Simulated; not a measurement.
## Al$_{2}$CdO$_{4}$, a known structure type with other elements, at an estimated volume

```
CELL_PARAMETERS angstrom
0.00000 4.46140 4.46140
4.46140 0.00000 4.46140
4.46140 4.46140 0.00000
ATOMIC_POSITIONS crystal
Cd 0.00000 0.00000 0.00000
Cd 0.25000 0.25000 0.25000
Al 0.62500 0.62500 0.62500
Al 0.12500 0.62500 0.62500
Al 0.62500 0.62500 0.12500
Al 0.62500 0.12500 0.62500
O 0.38830 0.38830 0.38830
O 0.41490 0.86170 0.86170
O 0.38830 0.38830 0.83510
O 0.86170 0.41490 0.86170
O 0.83510 0.38830 0.38830
O 0.86170 0.86170 0.86170
O 0.38830 0.83510 0.38830
O 0.86170 0.86170 0.41490
```

Single point with r2SCAN, no spin polarisation. Cutoff 500 eV, PAW datasets, 5×5×5 Γ-centred k mesh, fermi-dirac filling (width 0.1 eV).

Question: Which atom feels the largest force, and which way?

Answer: The largest is on O7 (and as large on other atoms): 2.96 eV/Å, components (1.71, 1.71, 1.71). It makes 59° with the line to a nearest neighbour, Al4 at 2.12 Å.

Question: Is it stable against the elements?

Answer: -2.38 eV an atom against the elements' usual phases (free molecules for gases, crystals otherwise, with no correction for O₂ or N₂), so it is bound against them; other compounds may still compete. Relaxing would lower it.

Question: Is there a gap, and of what kind?

Answer: The gap is 2.53 eV, direct at the points sampled.

Question: What do density and ELF say about some of the short contacts?

Answer: Cd–O at 2.14 Å: least valence density 0.54 e/Å³ and ELF 0.14 there. Al–O at 2.12 Å is left out, since its least density falls inside a PAW sphere. These are pseudo-fields; inside the PAW spheres they differ from the all-electron ones.

Question: Give the Bader charges.

Answer: Bader charges in e: Al +2.53, Cd +1.30, O -1.59. In the mean Al gives up most and O takes most.

Question: What is the character of the valence top and the conduction bottom?

Answer: Within 0.7 eV of the edges, the states project mainly on O p (89 %) below the gap and on Cd s (35 %), Al s (26 %) and O s (24 %) above it.

Question: Is the cell too large or too small?

Answer: The pressure is -25.3 GPa (compression positive), so with the atoms held at these fractions the cell would first shrink; the forces are large, so a full relaxation may end otherwise.

Origin: a known structure type with other elements, at an estimated volume, so it need not be a known compound. Caveats: atoms or cell far from equilibrium.

Cost: the run behind this (14 atoms in its input) took 1.9 min of wall time on one thread (processor not recorded). The program was a development build.
